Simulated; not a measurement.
Molecular dynamics on a 2×2×1 supercell (12 atoms) of GeSe2 (CdI2 type), relaxed with r2SCAN+rVV10. Forces come from PBEsol: constant energy and volume (NVE), velocities drawn at 1700 K, steps of 1 fs. Classical nuclei, no spin polarisation; a few dozen steps show the first response, not equilibrium. The structure comes from a prototype and may be hypothetical.

```yaml
crystal:
  lattice:
    - [7.1966373627, 1.0e-10, 0.0]
    - [-3.5983186814, 6.2324707779, 0.0]
    - [0.0, 0.0, 6.1461565995]
  atoms:
    - { symbol: Ge, position: [0.0, 0.0, 0.0] }
    - { symbol: Se, position: [0.1666666667, 0.3333333333, 0.2423790617] }
    - { symbol: Se, position: [0.3333333333, 0.1666666667, 0.7576209383] }
    - { symbol: Ge, position: [0.0, 0.5, 0.0] }
    - { symbol: Se, position: [0.1666666667, 0.8333333333, 0.2423790617] }
    - { symbol: Se, position: [0.3333333333, 0.6666666667, 0.7576209383] }
    - { symbol: Ge, position: [0.5, 0.0, 0.0] }
    - { symbol: Se, position: [0.6666666667, 0.3333333333, 0.2423790617] }
    - { symbol: Se, position: [0.8333333333, 0.1666666667, 0.7576209383] }
    - { symbol: Ge, position: [0.5, 0.5, 0.0] }
    - { symbol: Se, position: [0.6666666667, 0.8333333333, 0.2423790617] }
    - { symbol: Se, position: [0.8333333333, 0.6666666667, 0.7576209383] }
kpoints:
  mp_grid: { grid: [3, 3, 3] }
hamiltonian:
  xc: pbesol
scf:
  occupations: { method: fermi_dirac, width: 0.146 }
md:
  ensemble: nve
  temperature: 1700
  timestep: 1.0
  n_steps: 30
  initial_velocities: maxwell_boltzmann
  seed: 5340
```

Command: `dft run input.yaml --threads 4 --pin off --max-ram 3686MiB --backend cpu --events-out ev --progress --plain --runs-dir out`. Wall time 3.7 min on 4 threads of Arm Neoverse V2, with other jobs on the host, load about 0.4 per core; peak host memory 1.3 GiB.

Question: How do temperature and energy develop?

Answer: The temperature goes from 1700 K to 1006 K in 30 fs. The atoms start on their lattice sites with kinetic energy alone, so much of it first passes into potential energy. The conserved energy stays within 0.03 meV an atom. By the last step the atoms have moved 0.20 Å in the root mean square, the drift of the whole cell taken out, 0.34 Å at most.
```csv
step,t (fs),T (K),free energy F from step 0 (meV/atom),kinetic energy (meV/atom),largest force (eV/Å)
0,0,1700,0.0,201.4,0.22
1,1,1700,0.0,201.4,0.25
2,2,1697,0.3,201.1,0.29
3,3,1692,0.9,200.5,0.34
4,4,1685,1.8,199.6,0.38
5,5,1675,3.0,198.4,0.43
6,6,1663,4.4,197.0,0.51
7,7,1648,6.1,195.3,0.59
8,8,1632,8.1,193.3,0.67
9,9,1613,10.3,191.2,0.74
10,10,1593,12.7,188.7,0.81
11,11,1571,15.3,186.1,0.88
12,12,1547,18.1,183.3,0.95
13,13,1522,21.1,180.3,1.01
14,14,1495,24.3,177.1,1.07
15,15,1467,27.6,173.8,1.13
16,16,1438,31.1,170.4,1.19
17,17,1408,34.6,166.8,1.24
18,18,1377,38.3,163.2,1.30
19,19,1346,42.0,159.5,1.35
20,20,1314,45.8,155.7,1.39
21,21,1282,49.6,151.9,1.45
22,22,1250,53.4,148.1,1.50
23,23,1217,57.2,144.2,1.56
24,24,1185,61.0,140.4,1.60
25,25,1154,64.8,136.7,1.65
26,26,1123,68.4,133.0,1.69
27,27,1092,72.1,129.4,1.73
28,28,1062,75.6,125.9,1.77
29,29,1034,79.0,122.5,1.80
30,30,1006,82.2,119.2,1.83
```

Positions (Å) and forces (eV/Å) at step 30:
```
Ge   0.005   0.101  -0.321    -0.361  -0.604   1.565
Se   0.070   1.782   1.614    -0.253   0.250  -0.615
Se   1.708   1.029   4.534     1.174   0.781  -0.138
Ge  -1.913   3.172   0.056     0.680   0.689  -0.144
Se  -1.753   5.279   1.616     0.056  -0.201  -0.723
Se   0.107   4.157   4.779    -0.382  -0.794  -0.761
Ge   3.742  -0.042  -0.063    -1.720   0.033   0.612
Se   3.649   2.151   1.545    -0.042  -0.436   0.300
Se   5.301   1.018   4.639     0.134   1.105  -1.059
Ge   1.789   2.990   0.200    -0.441   0.500  -0.465
Se   1.726   5.267   1.396     1.009  -0.499   1.238
Se   3.563   4.258   4.579     0.146  -0.823   0.190
```
